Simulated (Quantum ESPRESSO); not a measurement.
# KBr (Fm-3m): zone-centre phonons, part 3 of 4

Which modes does KBr (Fm-3m) have at the zone centre?

Quantum ESPRESSO 7.5; DFT LDA, scalar-relativistic, plane waves, PseudoDojo norm-conserving pseudopotentials.

So far. Step 6 (Modes with the sum rule): The rule moves no optical mode by more than 0.1 cm⁻¹. Step 7 (The LO-TO splitting (1 0 0)): The field moves one mode, from 130 to 172 cm⁻¹; the others stay.

**9. Linear response at Γ, volume × 0.94**

It starts from a fresh copy of the ground state of step 8.

Input file ph.in:

```
phonons
 &inputph
    prefix='x',
    outdir='./tmp',
    fildyn='s.dyn',
    tr2_ph=1.0d-18,
    epsil=.true.,
 /
0.000000000000 0.000000000000 0.000000000000
```

On the command line:

```console
OMP_NUM_THREADS=1 mpirun -n 4 ph.x -nk 4 -in ph.in > ph.out
```

Output:

```text
[banners, grids, parts of the stress and lines that vanish by symmetry left out]
[banner, memory and clock lines left out]
Program PHONON v.7.5

     ./tmp/x.save/

     IMPORTANT: XC functional enforced from input :
     Exchange-correlation= PW
                           (   1   4   0   0   0   0   0)
     Any further DFT definition will be discarded
     Please, verify this is what you really want

     G-vector sticks info

     Reading collected, re-writing distributed wavefunctions in ./tmp/

     Number and degeneracy of irreps per q-point
       N         xq(1)         xq(2)         xq(3)   N irreps
       1   0.000000000   0.000000000   0.000000000       2
        3   3

     Calculation of q =    0.0000000   0.0000000   0.0000000

     phonons

     bravais-lattice index     =            0
     lattice parameter (alat)  =       8.3380  a.u.
     unit-cell volume          =     409.8910 (a.u.)^3
     number of atoms/cell      =            2
     number of atomic types    =            2
     kinetic-energy cut-off    =      79.0000  Ry
     charge density cut-off    =     316.0000  Ry
     convergence threshold     =      1.0E-18
     beta                      =       0.7000
     number of iterations used =            4
     Exchange-correlation= PW
                           (   1   4   0   0   0   0   0)

     celldm(1)=    8.33799  celldm(2)=    0.00000  celldm(3)=    0.00000
     celldm(4)=    0.00000  celldm(5)=    0.00000  celldm(6)=    0.00000

     crystal axes: (cart. coord. in units of alat)
               a(1) = ( -0.7071  0.0000  0.7071 )
               a(2) = (  0.0000  0.7071  0.7071 )
               a(3) = ( -0.7071  0.7071  0.0000 )

     reciprocal axes: (cart. coord. in units 2 pi/alat)
               b(1) = ( -0.7071 -0.7071  0.7071 )
               b(2) = (  0.7071  0.7071  0.7071 )
               b(3) = ( -0.7071  0.7071 -0.7071 )

     Atoms inside the unit cell:

     Cartesian axes

     site n.  atom      mass           positions (alat units)
        1  K      39.0983   tau(    1) = (    0.00000    0.00000    0.00000  )
        2  Br     79.9040   tau(    2) = (   -0.70711    0.70711    0.70711  )

     Computing dynamical matrix for
                    q = (   0.0000000   0.0000000   0.0000000 )

     49 Sym.Ops. (with q -> -q+G )

     G cutoff =  556.4800  (  38949 G-vectors)     FFT grid: ( 48, 48, 48)
     number of k points=    29
                       cart. coord. in units 2pi/alat
        k(    1) = (   0.0000000   0.0000000   0.0000000), wk =   0.0039062
        k(    2) = (  -0.0883883   0.0883883  -0.0883883), wk =   0.0312500
        k(    3) = (  -0.1767767   0.1767767  -0.1767767), wk =   0.0312500
        [... further k-points left out ...]

     PseudoPot. # 1 for K  read from file:
     ./pseudo/K.upf
     Pseudo is Norm-conserving + core correction, Zval =  9.0
     Using radial grid of 2170 points,  6 beta functions with:
                l(1) =   0
                l(2) =   0
                l(3) =   1
                l(4) =   1
                l(5) =   2
                l(6) =   2

     PseudoPot. # 2 for Br read from file:
     ./pseudo/Br.upf
     Pseudo is Norm-conserving + core correction, Zval =  7.0
     Using radial grid of 1084 points,  6 beta functions with:
                l(1) =   0
                l(2) =   0
                l(3) =   1
                l(4) =   1
                l(5) =   2
                l(6) =   2

     Mode symmetry, O_h (m-3m)  point group:

     Electric field:
     Dielectric constant
     Born effective charges as d Force / d E

     Atomic displacements:
     There are    2 irreducible representations

     Representation     1      3 modes -  To be done

     Representation     2      3 modes -  To be done

     Alpha used in Ewald sum =   2.8000

     Electric Fields Calculation

      iter #   1   av.it.:   6.9
      thresh= 1.000E-02 alpha_mix =  0.700 |ddv_scf|^2 =  9.639E-08

      iter #   2   av.it.:  12.3
      thresh= 3.105E-05 alpha_mix =  0.700 |ddv_scf|^2 =  8.525E-09

      iter #   3   av.it.:  12.1
      thresh= 9.233E-06 alpha_mix =  0.700 |ddv_scf|^2 =  4.945E-11

      iter #   4   av.it.:  11.9
      thresh= 7.032E-07 alpha_mix =  0.700 |ddv_scf|^2 =  1.113E-12

      iter #   5   av.it.:  12.2
      thresh= 1.055E-07 alpha_mix =  0.700 |ddv_scf|^2 =  1.028E-13

      iter #   6   av.it.:  12.2
      thresh= 3.206E-08 alpha_mix =  0.700 |ddv_scf|^2 =  1.478E-16

      iter #   7   av.it.:  12.3
      thresh= 1.216E-09 alpha_mix =  0.700 |ddv_scf|^2 =  1.099E-17

      iter #   8   av.it.:  12.0
      thresh= 3.315E-10 alpha_mix =  0.700 |ddv_scf|^2 =  6.337E-20

     End of electric fields calculation

          Dielectric constant in cartesian axis

          (       2.848181368      -0.000000000      -0.000000000 )
          (      -0.000000000       2.848181368       0.000000000 )
          (      -0.000000000       0.000000000       2.848181368 )

          Effective charges (d Force / dE) in cartesian axis without acoustic sum rule applied (asr)

           atom    1  K     Mean Z*:        1.08746
      Ex  (        1.08746       -0.00000       -0.00000 )
      Ey  (       -0.00000        1.08746        0.00000 )
      Ez  (       -0.00000        0.00000        1.08746 )
           atom    2  Br    Mean Z*:       -1.08840
      Ex  (       -1.08840        0.00000       -0.00000 )
      Ey  (        0.00000       -1.08840       -0.00000 )
      Ez  (       -0.00000       -0.00000       -1.08840 )

          Effective charges Sum: Mean:       -0.00094
             -0.00094        0.00000       -0.00000
              0.00000       -0.00094       -0.00000
             -0.00000       -0.00000       -0.00094

          Effective charges (d Force / dE) in cartesian axis with asr applied:
           atom    1  K     Mean Z*:        1.08793
      E*x (        1.08793       -0.00000        0.00000 )
      E*y (       -0.00000        1.08793        0.00000 )
      E*z (        0.00000        0.00000        1.08793 )
           atom    2  Br    Mean Z*:       -1.08793
      E*x (       -1.08793        0.00000       -0.00000 )
      E*y (        0.00000       -1.08793       -0.00000 )
      E*z (       -0.00000       -0.00000       -1.08793 )

     Representation #   1 modes #   1   2   3

     Self-consistent Calculation

      iter #   1   av.it.:   6.1
      thresh= 1.000E-02 alpha_mix =  0.700 |ddv_scf|^2 =  1.049E-07

      iter #   2   av.it.:  12.1
      thresh= 3.239E-05 alpha_mix =  0.700 |ddv_scf|^2 =  1.171E-08

      iter #   3   av.it.:  12.3
      thresh= 1.082E-05 alpha_mix =  0.700 |ddv_scf|^2 =  1.745E-10

      iter #   4   av.it.:  12.8
      thresh= 1.321E-06 alpha_mix =  0.700 |ddv_scf|^2 =  1.039E-11

      iter #   5   av.it.:  12.6
      thresh= 3.223E-07 alpha_mix =  0.700 |ddv_scf|^2 =  1.201E-13

      iter #   6   av.it.:  12.3
      thresh= 3.465E-08 alpha_mix =  0.700 |ddv_scf|^2 =  4.460E-16

[...]
End of self-consistent calculation

     Convergence has been achieved

     Representation #   2 modes #   4   5   6

     Self-consistent Calculation

[...]
iter #   2   av.it.:  12.7
      thresh= 6.594E-05 alpha_mix =  0.700 |ddv_scf|^2 =  7.612E-08

      iter #   3   av.it.:  12.6
      thresh= 2.759E-05 alpha_mix =  0.700 |ddv_scf|^2 =  5.705E-10

      iter #   4   av.it.:  12.3
      thresh= 2.389E-06 alpha_mix =  0.700 |ddv_scf|^2 =  1.201E-11

      iter #   5   av.it.:  12.7
      thresh= 3.465E-07 alpha_mix =  0.700 |ddv_scf|^2 =  2.944E-13

      iter #   6   av.it.:  12.6
      thresh= 5.426E-08 alpha_mix =  0.700 |ddv_scf|^2 =  6.047E-16

      iter #   7   av.it.:  12.1
      thresh= 2.459E-09 alpha_mix =  0.700 |ddv_scf|^2 =  1.993E-17

      iter #   8   av.it.:  12.7
      thresh= 4.464E-10 alpha_mix =  0.700 |ddv_scf|^2 =  1.037E-20

     End of self-consistent calculation

     Convergence has been achieved

     Number of q in the star =    1
     List of q in the star:
          1   0.000000000   0.000000000   0.000000000

          Dielectric constant in cartesian axis

          (       2.848181368      -0.000000000      -0.000000000 )
          (      -0.000000000       2.848181368       0.000000000 )
          (      -0.000000000       0.000000000       2.848181368 )

          Effective charges (d Force / dE) in cartesian axis without acoustic sum rule applied (asr)

           atom    1  K     Mean Z*:        1.08746
      Ex  (        1.08746       -0.00000       -0.00000 )
      Ey  (       -0.00000        1.08746        0.00000 )
      Ez  (       -0.00000        0.00000        1.08746 )
           atom    2  Br    Mean Z*:       -1.08840
      Ex  (       -1.08840        0.00000       -0.00000 )
      Ey  (        0.00000       -1.08840       -0.00000 )
      Ez  (       -0.00000       -0.00000       -1.08840 )

          Effective charges Sum: Mean:       -0.00094
             -0.00094        0.00000       -0.00000
              0.00000       -0.00094       -0.00000
             -0.00000       -0.00000       -0.00094

          Effective charges (d Force / dE) in cartesian axis with asr applied:
           atom    1  K     Mean Z*:        1.08793
      E*x (        1.08793       -0.00000        0.00000 )
      E*y (       -0.00000        1.08793        0.00000 )
      E*z (        0.00000        0.00000        1.08793 )
           atom    2  Br    Mean Z*:       -1.08793
      E*x (       -1.08793        0.00000       -0.00000 )
      E*y (        0.00000       -1.08793       -0.00000 )
      E*z (       -0.00000       -0.00000       -1.08793 )

     Diagonalizing the dynamical matrix

     q = (    0.000000000   0.000000000   0.000000000 )

 **************************************************************************
     freq (    1) =       0.001431 [THz] =       0.047746 [cm-1]
     freq (    2) =       0.001431 [THz] =       0.047746 [cm-1]
     freq (    3) =       0.001431 [THz] =       0.047746 [cm-1]
     freq (    4) =       4.458958 [THz] =     148.734840 [cm-1]
     freq (    5) =       4.458958 [THz] =     148.734840 [cm-1]
     freq (    6) =       4.458958 [THz] =     148.734840 [cm-1]
 **************************************************************************

     Mode symmetry, O_h (m-3m)  point group:

     freq (   1-   3) =          0.0  [cm-1]   --> T_1u G_15  G_4- I
     freq (   4-   6) =        148.7  [cm-1]   --> T_1u G_15  G_4- I
```

It took 4.1 min on 4 MPI ranks of Arm Neoverse N1, shared host; 16 min of CPU time.

This step gave:

```
miss of the charge sum rule                                       : 9.40e-4 e
largest acoustic frequency at the zone centre before the sum rule : 0.05 cm⁻¹
highest optical zone-centre mode (no LO-TO term)                  : 148.7 cm⁻¹
lowest optical zone-centre mode                                   : 148.7 cm⁻¹
mean high-frequency dielectric constant                           : 2.848
largest Born charge in size (third of the trace)                  : 1.088 e
```

Born charge (rows field, columns displacement), before the sum rule (e), principal values of the symmetric part by kind of site:

```
atom  atoms with these values    low  middle   high   mean
  K1                        1   1.09    1.09   1.09   1.09
 Br2                        1  -1.09   -1.09  -1.09  -1.09
```

In full for Br2:

```
-1.09  0.00  0.00
 0.00 -1.09  0.00
 0.00  0.00 -1.09
```

High-frequency dielectric tensor:

```
2.85 0.00 0.00
0.00 2.85 0.00
0.00 0.00 2.85
```

The highest optical mode without the LO-TO term lies at 148.7 cm⁻¹.

**10. Self-consistent run for the response, volume × 0.97**

Input file scf.in:

```
 &control
    calculation='scf',
    prefix='x',
    outdir='./tmp',
    pseudo_dir='./pseudo',
    tprnfor=.true.,
    tstress=.true.,
 /
 &system
    ibrav=0,
    nat=2,
    ntyp=2,
    ecutwfc=79.0,
    occupations='fixed',
    nbnd=10,
 /
 &electrons
    conv_thr=1.0d-12,
    mixing_beta=0.7,
    electron_maxstep=100,
 /
ATOMIC_SPECIES
 K      39.0983  K.upf
 Br     79.9040  Br.upf
CELL_PARAMETERS angstrom
    -3.152791220    0.000000000    3.152791220
     0.000000000    3.152791220    3.152791220
    -3.152791220    3.152791220    0.000000000
ATOMIC_POSITIONS crystal
 K      0.000000000   0.000000000   0.000000000
 Br     0.500000000   0.500000000   0.500000000
K_POINTS automatic
 8 8 8 0 0 0
```

On the command line:

```console
OMP_NUM_THREADS=1 mpirun -n 4 pw.x -nk 4 -in scf.in > scf.out
```

Output:

```text
[banners, grids, parts of the stress and lines that vanish by symmetry left out]
[banner, memory and clock lines left out]
Program PWSCF v.7.5

[...]
kinetic-energy cutoff     =      79.0000  Ry
     charge density cutoff     =     316.0000  Ry
     scf convergence threshold =      1.0E-12
[...]
Exchange-correlation= SLA  PW   NOGX NOGC
                           (   1   4   0   0   0   0   0)
[...]
48 Sym. Ops., with inversion, found
[...]
number of k points=    29
[...]
c_bands:  1 eigenvalues not converged
[...]
End of self-consistent calculation
[...]
highest occupied, lowest unoccupied level (ev):     1.8579    6.2751
!    total energy              =     -91.66636397 Ry
[...]
convergence has been achieved in   9 iterations
[...]
atom    1 type  1   force =     0.00000000    0.00000000    0.00000000
     atom    2 type  2   force =     0.00000000    0.00000000   -0.00000000
     Total force =     0.000000     Total SCF correction =     0.000000
[...]
total   stress  (Ry/bohr**3)                   (kbar)     P=        6.66
[...]
XML data file, charge density, pseudopotentials, collected wavefunctions
```

Wall time 13 s (4 MPI ranks); 54 s of CPU time.

Read from the output:

```yaml
volume_per_atom: 31.34 Å³
pressure: 0.666 GPa
gap_on_the_k_mesh: 4.417 eV
```

**11. Zone-centre response, volume × 0.97**

It starts from a fresh copy of the ground state of step 10.

ph.in is that of step 9.

On the command line:

```console
OMP_NUM_THREADS=1 mpirun -n 4 ph.x -nk 4 -in ph.in > ph.out
```

Output:

```text
[banners, grids, parts of the stress and lines that vanish by symmetry left out]
[banner, memory and clock lines left out]
Program PHONON v.7.5

[...]
Exchange-correlation= PW
                           (   1   4   0   0   0   0   0)
[...]
kinetic-energy cut-off    =      79.0000  Ry
     charge density cut-off    =     316.0000  Ry
     convergence threshold     =      1.0E-18
[...]
Exchange-correlation= PW
                           (   1   4   0   0   0   0   0)
[...]
q = (   0.0000000   0.0000000   0.0000000 )
     49 Sym.Ops. (with q -> -q+G )
     G cutoff =  568.2579  (  39957 G-vectors)     FFT grid: ( 48, 48, 48)
     number of k points=    29
[...]
Mode symmetry, O_h (m-3m)  point group:
[...]
Dielectric constant
[...]
End of electric fields calculation
          Dielectric constant in cartesian axis
          (       2.803882663      -0.000000000       0.000000000 )
[...]
Ey  (        0.00000        1.09489       -0.00000 )
      Ez  (        0.00000       -0.00000        1.09489 )
           atom    2  Br    Mean Z*:       -1.09582
      Ex  (       -1.09582       -0.00000       -0.00000 )
      Ey  (       -0.00000       -1.09582        0.00000 )
      Ez  (        0.00000        0.00000       -1.09582 )
          Effective charges Sum: Mean:       -0.00093
[...]
Effective charges (d Force / dE) in cartesian axis with asr applied:
           atom    1  K     Mean Z*:        1.09535
[...]
atom    2  Br    Mean Z*:       -1.09535
[...]
q = (    0.000000000   0.000000000   0.000000000 )
[...]
freq (    1) =       0.022717 [THz] =       0.757769 [cm-1]
     freq (    2) =       0.022717 [THz] =       0.757769 [cm-1]
     freq (    3) =       0.022717 [THz] =       0.757769 [cm-1]
     freq (    4) =       4.172082 [THz] =     139.165687 [cm-1]
     freq (    5) =       4.172082 [THz] =     139.165687 [cm-1]
     freq (    6) =       4.172082 [THz] =     139.165687 [cm-1]
[...]
Mode symmetry, O_h (m-3m)  point group:
     freq (   1-   3) =          0.8  [cm-1]   --> T_1u G_15  G_4- I
     freq (   4-   6) =        139.2  [cm-1]   --> T_1u G_15  G_4- I
```

Elapsed: 4.1 min, on 4 MPI ranks; 16 min of CPU time.

Read from the output:

```yaml
miss_of_the_charge_sum_rule: 9.30e-4 e
largest_acoustic_frequency_at_the_zone_centre_before_the_sum_rule: 0.76 cm⁻¹
highest_optical_zone_centre_mode_no_lo_to_term: 139.2 cm⁻¹
lowest_optical_zone_centre_mode: 139.2 cm⁻¹
mean_high_frequency_dielectric_constant: 2.804
largest_born_charge_in_size_third_of_the_trace: 1.096 e
```

Born charge (rows field, columns displacement), before the sum rule (e), principal values of the symmetric part by kind of site:

```
atom  atoms with these values    low  middle   high   mean
  K1                        1   1.09    1.09   1.09   1.09
 Br2                        1  -1.10   -1.10  -1.10  -1.10
```

In full for Br2:

```
-1.10  0.00  0.00
 0.00 -1.10  0.00
 0.00  0.00 -1.10
```

The highest optical mode without the LO-TO term lies at 139.2 cm⁻¹, -9.6 from the run before.

**12. Ground state, volume × 1.03**

Edit scf.in of step 10 so:

```diff
@@ -25,5 +25,5 @@
 CELL_PARAMETERS angstrom
-    -3.152791220    0.000000000    3.152791220
-     0.000000000    3.152791220    3.152791220
-    -3.152791220    3.152791220    0.000000000
+    -3.216501137    0.000000000    3.216501137
+     0.000000000    3.216501137    3.216501137
+    -3.216501137    3.216501137    0.000000000
 ATOMIC_POSITIONS crystal
```

On the command line:

```console
OMP_NUM_THREADS=1 mpirun -n 4 pw.x -nk 4 -in scf.in > scf.out
```

Output:

```text
[banners, grids, parts of the stress and lines that vanish by symmetry left out]
[banner, memory and clock lines left out]
Program PWSCF v.7.5

[...]
kinetic-energy cutoff     =      79.0000  Ry
     charge density cutoff     =     316.0000  Ry
     scf convergence threshold =      1.0E-12
[...]
Exchange-correlation= SLA  PW   NOGX NOGC
                           (   1   4   0   0   0   0   0)
[...]
48 Sym. Ops., with inversion, found
[...]
number of k points=    29
[...]
c_bands:  1 eigenvalues not converged
[...]
End of self-consistent calculation
[...]
highest occupied, lowest unoccupied level (ev):     1.3860    5.6248
!    total energy              =     -91.66639745 Ry
[...]
convergence has been achieved in  10 iterations
[...]
atom    1 type  1   force =     0.00000000    0.00000000    0.00000000
     atom    2 type  2   force =     0.00000000   -0.00000000    0.00000000
     Total force =     0.000000     Total SCF correction =     0.000000
[...]
total   stress  (Ry/bohr**3)                   (kbar)     P=       -5.58
[...]
XML data file, charge density, pseudopotentials, collected wavefunctions
```

It took 20 s on 4 MPI ranks.

Read from the output:

| Property | Result |
| --- | --- |
| volume per atom | 33.28 Å³ |
| pressure | -0.558 GPa |
| gap on the k-mesh | 4.239 eV |

[end of part 3 of 4]

[Host names and launcher messages were left out of these logs when they were recorded.]

[Logs are printed without paths, hosts, clocks, repeated set-up lines and the standing remarks that a program may print on its own settings, such as how far it seeks lower states.]

[Hosts, paths, dates, database ids (printed as entryN), source tags and the programs' standing remarks are cut or masked in the printed files.]
